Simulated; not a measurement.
# ThP (WC type): response to moved atoms and strain

How does ThP (WC type) push back when it is distorted? Each run changes the relaxed cell in one way. The cell was built by placing the elements on the sites of a structure type; the runs don't test whether it is the stable form.

Program: an electronic-structure code. Level of theory: DFT r²SCAN, scalar-relativistic, plane waves, PAW. These are calculated values, not measurements.

1 further run of the same task is left out (it didn't finish).

## 1. The starting structure

The structure is hexagonal, space group P-6m2 (No. 187). The conventional cell has a = 3.966 Å, b = 3.966 Å, c = 3.756 Å, α = 90.00°, β = 90.00°, γ = 120.00°. Th (site symmetry -6m2) is surrounded by 6 P at 2.96 Å. Around P (site symmetry -6m2) lie 6 Th at 2.96 Å.

As a file:

```
Th P
1.0
     3.96574    0.00000    0.00000
    -1.98287    3.43443    0.00000
     0.00000    0.00000    3.75615
Th P
1 1
Direct
  0.00000 0.00000 0.00000
  0.66667 0.33333 0.50000
```

This cell comes from an earlier session at r²SCAN: 25.580 Å³/atom at 0.03 GPa, on a 10×10×10 mesh.

The changes: atom 2 (P) moved 0.12 Å along x; strain e1 = -0.01, atoms carried along; all atoms moved at random (σ = 0.1 Å), cell strained at random (1 %).

## 2. Atom 2 (P) moved 0.12 Å along x

Contents of input.yaml:

```yaml
crystal:
  lattice:
    - [3.9657426356, 0.0, 0.0]
    - [-1.9828713178, 3.4344338673, 0.0]
    - [0.0, 0.0, 3.7561465523]
  atoms:
    - { symbol: Th, position: [0.0, 0.0, 0.0] }
    - { symbol: P, position: [0.6969258163, 0.3333333333, 0.5] }
basis:
  ecutwfc: 500
  ecutrho_ratio: 4
kpoints:
  mp_grid: { grid: [10, 10, 10] }
hamiltonian:
  xc: r2scan
scf:
  occupations: { method: gaussian, width: 0.05 }
output:
  forces: true
  stress: true
  eigenvalues: true
  write_density: true
  write_potential: true
  elf: true
  volumetric_format: npy
```

Launch:

```sh
$ dft run input.yaml --threads 2 --pin off --max-ram 3072MiB --backend cpu --events-out ev --progress --plain --runs-dir out
```

The program printed, shortened:

```text
Warning: RAYON_NUM_THREADS=2 ignored (pool sized by the plan → 2); use --threads N
[...]
Pseudopotentials: kind: paw
Pseudopotential: Th, paw, valence charge 12, recommended cutoff 500 eV (meta_gga), Th.paw
Pseudopotential: P, paw, valence charge 5, recommended cutoff 500 eV (meta_gga), P.paw
Functional definition: r2SCAN
[...]
Crystal: 2 atoms, lattice volume = 51.159 Å³
Basis set: ecut = 500 eV, 1291 PW (Γ), exchange–correlation on 120×120×120 points (64 copies of the dense FFT grid, shifted against one another)
Bands: 13, of which v1, the nominal top of the filled ones, is band 9 counted from 1 (8 counted from 0)
Symmetry: 2 space group operations
Space group: Pm (ITA 6), of the structure as read, at distance tolerance 3.7e-5 Å
k-points: 312 of 1000 (time reversal used)
[...]
SCF iter   1: F=—  HF=-14006.419905 eV  |F-HF|=—  |Δ(HF+E_count)|=         —  Δρ=8.84e-3  dr2=4.49e-2  dr2_τ=1.30e-2  ethr=1.77e-3  ⟨swp⟩=5.8  Hψ=23119  notcnv=0
[...]
SCF iter   7: F=-14006.490380 eV  HF=-14006.490379 eV  |F-HF|=3.32e-8  |Δ(HF+E_count)|=   7.13e-7  Δρ=1.18e-5  dr2=9.11e-8  dr2_τ=3.97e-9  ethr=5.88e-10  ⟨swp⟩=13.7  Hψ=39252  notcnv=0
[...]
SCF converged after 7 iterations
Free energy (F): -14006.490380 eV
[...]
E sigma→0 (E₀):  -14006.489291 eV
Entropy (-TS):   -0.002178 eV (-1.089 meV/atom)
Fermi energy:    12.699722 eV
[...]
--- Forces (eV/Å), atoms counted from 1 ---
  atom   1  Th     0.65055059    -0.06458700    -0.00000000
  atom   2  P     -0.65053621     0.06459534     0.00000000
[...]
--- Stress (GPa, compression-positive) ---
        0.409672      -1.563345      -0.000000
       -1.563346       0.176204      -0.000000
       -0.000000      -0.000000       0.652092
  P = ⅓ Tr σ = 0.4127 GPa (4.127 kbar)
--- Band table (eV; the first three rows and the last of 312) ---
  k-point 0: bands = ["-28.0855", "-5.3800", "-5.3569", "-5.2556", "1.2184", "10.3160", "10.4513", "11.0726", "11.7537", "13.2391", "14.5000", "14.6815", "14.8137"]
[...]
```

Wall time 40 s (2 threads of Arm Neoverse V1, shared host); peak memory 0.71 GiB.

Result: volume 25.580 Å³/atom, pressure 0.41 GPa, no gap.

Forces on the atoms, as numbers:

| atom | x (eV/Å) | y (eV/Å) | z (eV/Å) |
| --- | --- | --- | --- |
| Th1 | 0.651 | -0.065 | 0.000 |
| P2 | -0.651 | 0.065 | 0.000 |

Density in a lattice plane of the grid's cell (edges 3.97 and 3.76 Å, at 0.000 of the third edge), which holds Th.

Ten even steps from '0' (0.10 e/Å³) to '9' (1.55 e/Å³):
```
346898521000000012589864
678996421000000012469987
999874210000000001247899
887642100000000000124678
543321000000000000112344
211100000000000000001112
000000000001111100000000
000000000011111110000000
000000000011111110000000
000000000011111110000000
000000000001111100000000
211100000000000000001112
543321000000000000112344
887642100000000000124678
999874210000000001247899
678996421000000012469987
346898521000000012589864
335898521000000012589853
```
Columns run along the first of these edges and rows up along the second, over one cell in 24 and 18 even steps from the bottom left corner. Atoms in the plane (fractional): Th at (0.00, 0.00).

ELF in the same plane.

Ten even steps from '0' (0.01) to '9' (0.84):
```
002699963211111136899620
236899852112221124799863
899998532123332123578998
999875321234554322357899
887643112456766432224678
554321124577887654222345
222112246788888876432222
211122457888998887643222
211223467889999887654322
211122457888998887643222
222112246788888876432222
554321124577887654222345
887643112456766432224678
999875321234554322357899
899998532123332123578998
236899852112221124799863
002699963211111136899620
001489964211111136998510
```
Columns run along the first of these edges and rows up along the second, over one cell in 24 and 18 even steps from the bottom left corner. Atoms in the plane (fractional): Th at (0.00, 0.00).

Both are smooth fields of the valence electrons: close to the nuclei they are not physical.

The highest ELF values outside the cores: 0.85 in the shell around P, 0.9 Å from P.

ELF in the plane through atom 1 (Th) and two of its nearest P neighbours, 7.2 Å on a side, that atom in the middle and its first bond to the right.

Ten even steps from ' ' (0.00) to '@' (0.84):
```
--##@@@@@@@@%%==..--##@@@@@@@@@@@@%%++::..........
==@@@@--..++@@##--==%%@@++....**@@@@##--....::----
++@@**    ..%%%%==++@@@@--    --@@@@##==::::::----
++@@@@++==##@@##--++@@@@##--==##@@%%**--....::::::
--##@@@@@@@@%%==::==##@@@@@@@@@@@@##==::..........
::::::------::::::::--==++******++--::::--======--
::..      ......::::--==++==--::..::==**##%%%%%%##
....    ........::++@@@@@@@@##==..--**@@@@@@@@@@@@
      ..........--%%@@++--++@@%%====%%@@##::::++@@
..      ..    ..==@@##      ##@@++==%%@@==    ::%%
--..          ..==@@@@++--++@@%%====%%@@##--::**@@
**--..  ........--##@@@@@@@@@@++::==##@@@@@@@@@@@@
%%++::....::--::::::--======--::::::==++**######**
%%**--..::------::..      ......::::::--====--::..
%%++::..::::::::....    ........::==%%@@@@@@##==..
**--..............    ..........::##@@##==++@@%%==
--::::--------::..      ....    --%%%%..    **@@++
::==**##%%%%##++--..          ..==%%@@++..--@@@@++
==##@@@@@@@@@@%%**--..  ........--##@@@@@@@@@@**--
```
Atoms in the plane (Å from the middle): P (0.4, 2.8), P (2.9, 0.0), Th (-2.4, 2.8), Th (0.0, 0.0), Th (2.4, -2.8).

## 3. Strain e1 = -0.01, atoms carried along

Contents of input.yaml:

```yaml
crystal:
  lattice:
    - [3.9260852092, 0.0, 0.0]
    - [-1.9630426046, 3.4344338673, 0.0]
    - [0.0, 0.0, 3.7561465523]
  atoms:
    - { symbol: Th, position: [0.0, 0.0, 0.0] }
    - { symbol: P, position: [0.6666666667, 0.3333333333, 0.5] }
basis:
  ecutwfc: 500
  ecutrho_ratio: 4
kpoints:
  mp_grid: { grid: [10, 10, 10] }
hamiltonian:
  xc: r2scan
scf:
  occupations: { method: gaussian, width: 0.05 }
output:
  forces: true
  stress: true
  eigenvalues: true
```

Launch:

```sh
$ dft run input.yaml --threads 2 --pin off --max-ram 3072MiB --backend cpu --events-out ev --progress --plain --runs-dir out
```

The program printed, shortened:

```text
Warning: RAYON_NUM_THREADS=2 ignored (pool sized by the plan → 2); use --threads N
[...]
[... 4 set-up lines as earlier in the session ...]
[...]
Crystal: 2 atoms, lattice volume = 50.647 Å³
Basis set: ecut = 500 eV, 1275 PW (Γ), exchange–correlation on 120×120×120 points (64 copies of the dense FFT grid, shifted against one another)
Bands: 13, of which v1, the nominal top of the filled ones, is band 9 counted from 1 (8 counted from 0)
Symmetry: 4 space group operations
Space group: Amm2 (ITA 38), of the structure as read, at distance tolerance 3.7e-5 Å
k-points: 186 of 1000 (time reversal used)
[...]
SCF iter   1: F=—  HF=-14006.453847 eV  |F-HF|=—  |Δ(HF+E_count)|=         —  Δρ=8.83e-3  dr2=4.28e-2  dr2_τ=1.31e-2  ethr=1.77e-3  ⟨swp⟩=5.8  Hψ=13750  notcnv=0
[...]
SCF iter   7: F=-14006.526485 eV  HF=-14006.526485 eV  |F-HF|=3.33e-8  |Δ(HF+E_count)|=   8.06e-7  Δρ=9.50e-6  dr2=6.05e-8  dr2_τ=6.99e-10  ethr=5.88e-10  ⟨swp⟩=8.1  Hψ=15807  notcnv=0
[...]
SCF converged after 7 iterations
Free energy (F): -14006.526485 eV
[...]
E sigma→0 (E₀):  -14006.525057 eV
Entropy (-TS):   -0.002857 eV (-1.428 meV/atom)
Fermi energy:    12.852206 eV
[...]
--- Forces (eV/Å), atoms counted from 1 ---
  atom   1  Th     0.00000000    -0.04458819     0.00000000
  atom   2  P      0.00000000     0.04458600     0.00000000
[...]
--- Stress (GPa, compression-positive) ---
        1.545811       0.000000       0.000000
        0.000000       0.645068       0.000000
        0.000000       0.000000       0.727609
  P = ⅓ Tr σ = 0.9728 GPa (9.728 kbar)
--- Band table (eV; the first three rows and the last of 186) ---
  k-point 0: bands = ["-27.9103", "-5.1899", "-5.1729", "-5.0858", "1.3347", "10.5068", "10.5949", "11.1558", "11.9113", "13.4027", "14.7506", "14.7873", "14.9804"]
[...]
```

It took 17 s on 2 threads of Arm Neoverse V1, shared host; peak memory 0.59 GiB.

In short: volume 25.324 Å³/atom, pressure 0.97 GPa, metallic.

Forces on the atoms, as numbers:

| atom | x (eV/Å) | y (eV/Å) | z (eV/Å) |
| --- | --- | --- | --- |
| Th1 | 0.000 | -0.045 | 0.000 |
| P2 | 0.000 | 0.045 | 0.000 |

## 4. All atoms moved at random (σ = 0.1 Å), cell strained at random (1 %)

Contents of input.yaml:

```yaml
crystal:
  lattice:
    - [3.974621967, -0.0088556355, -0.0157656577]
    - [-1.9949801887, 3.3948557649, 0.0099975977]
    - [-0.0149324165, 0.002312865, 3.7207416507]
  atoms:
    - { symbol: Th, position: [0.0206745099, 0.0064125211, 0.0045713489] }
    - { symbol: P, position: [0.6459921568, 0.3269208123, 0.4954286511] }
basis:
  ecutwfc: 500
  ecutrho_ratio: 4
kpoints:
  mp_grid: { grid: [10, 10, 10] }
hamiltonian:
  xc: r2scan
scf:
  occupations: { method: gaussian, width: 0.05 }
output:
  forces: true
  stress: true
  eigenvalues: true
```

Launch:

```sh
$ dft run input.yaml --threads 2 --pin off --max-ram 3072MiB --backend cpu --events-out ev --progress --plain --runs-dir out
```

The program printed, shortened:

```text
Warning: RAYON_NUM_THREADS=2 ignored (pool sized by the plan → 2); use --threads N
[...]
[... 4 set-up lines as earlier in the session ...]
[...]
Crystal: 2 atoms, lattice volume = 50.138 Å³
Basis set: ecut = 500 eV, 1257 PW (Γ), exchange–correlation on 120×120×120 points (64 copies of the dense FFT grid, shifted against one another)
Bands: 13, of which v1, the nominal top of the filled ones, is band 9 counted from 1 (8 counted from 0)
Symmetry: 1 space group operations
Space group: P1 (ITA 1), of the structure as read, at distance tolerance 3.7e-5 Å
k-points: 504 of 1000 (time reversal used)
[...]
SCF iter   1: F=—  HF=-14006.375360 eV  |F-HF|=—  |Δ(HF+E_count)|=         —  Δρ=8.93e-3  dr2=4.49e-2  dr2_τ=1.41e-2  ethr=1.77e-3  ⟨swp⟩=5.9  Hψ=37410  notcnv=0
[...]
SCF iter   7: F=-14006.449776 eV  HF=-14006.449775 eV  |F-HF|=5.54e-8  |Δ(HF+E_count)|=   8.79e-7  Δρ=1.15e-5  dr2=7.15e-8  dr2_τ=3.80e-9  ethr=5.88e-10  ⟨swp⟩=8.3  Hψ=43692  notcnv=0
[...]
SCF converged after 7 iterations
Free energy (F): -14006.449776 eV
[...]
E sigma→0 (E₀):  -14006.448814 eV
Entropy (-TS):   -0.001923 eV (-0.962 meV/atom)
Fermi energy:    13.005043 eV
[...]
--- Forces (eV/Å), atoms counted from 1 ---
  atom   1  Th    -0.88914922    -0.28211313    -0.28371629
  atom   2  P      0.88913620     0.28212258     0.28371653
[...]
--- Stress (GPa, compression-positive) ---
        2.488535       2.385059       0.776389
        2.385059       2.256197       0.142613
        0.776389       0.142613       3.974821
  P = ⅓ Tr σ = 2.9065 GPa (29.065 kbar)
--- Band table (eV; the first three rows and the last of 504) ---
  k-point 0: bands = ["-27.7102", "-5.0291", "-4.9811", "-4.8801", "1.4495", "10.5034", "10.7196", "11.3200", "12.1070", "13.5415", "14.8080", "15.0271", "15.1673"]
[...]
```

Run time: 47 s. Hardware: 2 threads of Arm Neoverse V1, shared host; peak memory 0.87 GiB.

Read off: volume 25.069 Å³/atom, pressure 2.91 GPa, metallic.

Forces on the atoms, as numbers:

| atom | x (eV/Å) | y (eV/Å) | z (eV/Å) |
| --- | --- | --- | --- |
| Th1 | -0.889 | -0.282 | -0.284 |
| P2 | 0.889 | 0.282 | 0.284 |

## 5. Results

| change | change of free energy (meV/atom) | largest force (eV/Å) | largest change of stress (GPa) |
| --- | --- | --- | --- |
| atom 2 (P) moved 0.12 Å along x | 19.30 | 0.654 | 1.56 |
| strain e1 = -0.01, atoms carried along | 1.25 | 0.045 | 1.52 |
| all atoms moved at random (σ = 0.1 Å), cell strained at random (1 %) | 39.60 | 0.975 | 3.95 |

Moving atom 2 by 0.12 Å meets a restoring force of 0.651 eV/Å along the move, a force constant of about 5.4 eV/Å². The strain e1 = -0.01 changes that stress component by +1.52 GPa (compression positive), a ratio of 152 GPa; that is a secant over a finite strain with the atoms carried along, not the elastic constant. No change lowers the energy by more than 0.5 meV/atom; other distortions weren't tried. Spin–orbit coupling is left out, though the cell holds Th; in elements this heavy it can shift levels and gaps by tenths of an eV.
